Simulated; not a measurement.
**YSi₂ (MoSi2-type structure)**

Method: PBE, scalar-relativistic; no spin polarisation; PAW, 420 eV, Γ-centred 14×14×14 mesh, 0.05 eV Gaussian smearing; PAW files: the program's generated set soft_2.

```yaml
crystal:
  lattice:
    - [-1.69643, 1.69643, 4.97800]
    - [1.69643, -1.69643, 4.97800]
    - [1.69643, 1.69643, -4.97800]
  atoms:
    - { symbol: Y, position: [0.00000, 0.00000, 0.00000] }
    - { symbol: Si, position: [0.29628, 0.29628, 0.00000] }
    - { symbol: Si, position: [0.70372, 0.70372, 0.00000] }
```

This is a trial structure; measured cells of the compound in the Crystallography Open Database are in space group P6/mmm.

The cell is relaxed to zero pressure at this level.

The cell has space group I4/mmm (read at 0.01 Å). In it the stress is 0.00, 0.00, 0.00, 0.00, 0.00, 0.00 GPa and the largest force component 0.001 eV/Å. Each change below starts from this cell, without further relaxation. Stress is in GPa, positive in compression, in the order xx, yy, zz, yz, xz, xy; energies are counted from the cell above and are free energies with the smearing's entropy, which match forces and stress in a metal.

Question: What happens when atom 2 (Si) is moved by 0.02 Å along z?

Answer: The energy changes by 1.4 meV per cell, and the force on it along the shift is -0.135 eV/Å (−F/u = 6.77 eV/Å²). Stress: -0.06, -0.06, -0.20, 0.00, 0.00, 0.00.
```
atom  Fx (eV/Å)     Fy      Fz
  Y1      0.000  0.000   0.070
 Si2      0.000  0.000  -0.135
 Si3      0.000  0.000   0.065
```
In a harmonic crystal the energy would rise by −½F·u = ½ × 6.77 × 0.02² eV = 1.4 meV, which matches.

Question: What happens when atom 1 (Y) is moved by 0.12 Å along y?

Answer: The energy changes by 7.0 meV per cell, and the force on it along the shift is -0.123 eV/Å (−F/u = 1.02 eV/Å²). Stress: 0.26, 0.06, 0.07, 0.00, 0.00, 0.00.
```
atom  Fx (eV/Å)      Fy      Fz
  Y1      0.000  -0.123   0.000
 Si2      0.000   0.061  -0.020
 Si3      0.000   0.061   0.020
```
In a harmonic crystal the energy would rise by −½F·u = ½ × 1.02 × 0.12² eV = 7.4 meV, close to the run's value; the rest is anharmonic or numerical.

Question: A single strain component, atoms carried along, gave the stress 1.03, 1.03, 4.67, 0.00, 0.00, 0.00. Which component, and about how large?

Answer: An engineering strain of -2 % in zz; the energy changes by 16.4 meV per cell.

Question: A single strain component, atoms carried along, gave the stress 0.28, 0.28, -0.31, 0.00, 0.00, -0.09. Which component, and about how large?

Answer: An engineering strain of -2 % in xy; the energy changes by -0.1 meV per cell.

Question: All atoms and the cell are disturbed at random:
```
CELL_PARAMETERS angstrom
-1.73577 1.62804 4.98697
1.62421 -1.67761 4.96585
1.78497 1.72682 -5.00386
ATOMIC_POSITIONS crystal
Y 0.99544 0.00494 0.99657
Si 0.29583 0.29075 0.99351
Si 0.70873 0.70432 0.00992
```
Give the energy change, the stress and the forces.

Answer: 13.8 meV per cell; stress 0.52, 1.49, 0.01, 0.36, 0.99, 0.31 GPa.
| atom | Fx (eV/Å) | Fy | Fz |
| --- | --- | --- | --- |
| Y1 | -0.026 | 0.032 | -0.203 |
| Si2 | 0.101 | 0.040 | 0.010 |
| Si3 | -0.076 | -0.073 | 0.193 |

Question: All atoms and the cell are disturbed at random:
```xyz
3
Lattice="-1.7053 1.7102 5.0535 1.7586 -1.7253 5.0768 1.6673 1.6872 -5.0587" Properties=species:S:1:pos:R:3 pbc="T T T"
Y    -0.0079    0.0105    0.0581
Si   -0.0265   -0.0026    2.9316
Si    0.0876   -0.0230    7.1406
```
Give the energy change, the stress and the forces.

Answer: 62.5 meV per cell; stress -1.13, -0.38, -2.93, 0.11, 0.02, -0.30 GPa.
```tsv
atom	Fx (eV/Å)	Fy	Fz
Y1	0.044	-0.013	-0.553
Si2	0.278	0.020	0.594
Si3	-0.321	-0.007	-0.040
```

The cell is a metal with an odd number of electrons, and spin polarisation wasn't tried.

Cost: 7 timed runs behind this (PBE single point; inputs of 3 atoms) took 4.5 to 46 s of wall time each (median 14 s), on 2 threads of Arm Neoverse V2. Launch command: `dft run input.yaml --threads 2 --pin off --max-ram 2662MiB --backend cpu --events-out ev --progress --plain --runs-dir out`. The hosts were shared, and the program was a development build.
